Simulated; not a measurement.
The cell is an ordered 6-atom cell of AlB2N3 on the zincblende lattice (Imm2); cell and atoms were relaxed with r2SCAN. The symmetry is Imm2 (No. 44, orthorhombic); conventional cell a = 2.723 Å, b = 8.172 Å, c = 3.913 Å, 7.26 Å³ an atom. B is surrounded by 4 N at 1.57–1.64 Å; N is surrounded by 3 B at 1.58–1.64 Å and 1 Al at 1.86 Å; Al is surrounded by 4 N at 1.82–1.86 Å; N is surrounded by 2 B at 1.57 Å and 2 Al at 1.82 Å.

```yaml
crystal:
  lattice:
    - [-1.36134, 4.08584, 1.95665]
    - [1.36134, -4.08584, 1.95665]
    - [1.36134, 4.08584, -1.95665]
  atoms:
    - { symbol: B, position: [0.67624, 0.00563, 0.67061] }
    - { symbol: N, position: [0.46083, 0.27506, 0.18578] }
    - { symbol: B, position: [0.33502, 0.00563, 0.32939] }
    - { symbol: N, position: [0.08928, 0.27506, 0.81422] }
    - { symbol: Al, position: [0.99832, 0.99832, 0.00000] }
    - { symbol: N, position: [0.69031, 0.19031, 0.50000] }
```

The questions ask for values computed with an electronic-structure code on this geometry. All values are calculated for a non-magnetic cell, which may be hypothetical.

Given (12×12×12 mesh): PBE gives an indirect gap of 3.14 eV, from Γ to T; the least direct gap is 3.36 eV at X.

(1) What does r2SCAN give for the gap (12×12×12 mesh)?

(2) What does HSE06 give for the gap (6×6×6 mesh)?

(3) What does PBE0 give for the gap (6×6×6 mesh)?

(4) What are ε∞ and the Born charges with r2SCAN?

(5) What do these levels agree on?

Results:

(1) The r2SCAN gap is indirect, 3.69 eV (Γ to T), below the direct gap of 3.95 eV at X. The gap differs by +0.55 eV from PBE's.

(2) The HSE06 gap is indirect, 4.41 eV (Γ to T), below the direct gap of 4.73 eV at X. The gap differs by +1.27 eV from PBE's.

(3) With PBE0 the valence top lies at Γ and the conduction bottom at T, 5.16 eV higher; the smallest vertical gap, at X, is 5.49 eV. The gap differs by +2.02 eV from PBE's.

(4) The electronic dielectric tensor ε∞ is 4.55, 4.49 and 4.51 along x, y and z. Born charges, averaged over directions: B +2.10, N -2.35 to -2.27, Al +2.69 e.

(5) r2SCAN covers 44 % of the step from PBE to HSE06, while HSE06 needs about 4 times r2SCAN's rough cost (on a coarser mesh). Among these functionals the gap stays indirect.

Time and hardware: 7 timed runs behind this (inputs of 6 atoms) took 8.5 s to 4.2 min of wall time each (median 44 s), on 4 threads of Arm Neoverse V1. Of these: PBE band structure, 8.5 s; r2SCAN single point, 17 s; r2SCAN relaxation, 39 s; PBE relaxation, 44 s; PBE0 single point, 70 s; HSE06 single point, 72 s. Launch command: `dft run input.yaml --threads 4 --pin off --max-ram 6451MiB --backend cpu --events-out ev --progress --plain --runs-dir out`. Each time covers all that its run computed. The hosts were shared with other jobs. The program was a development build.
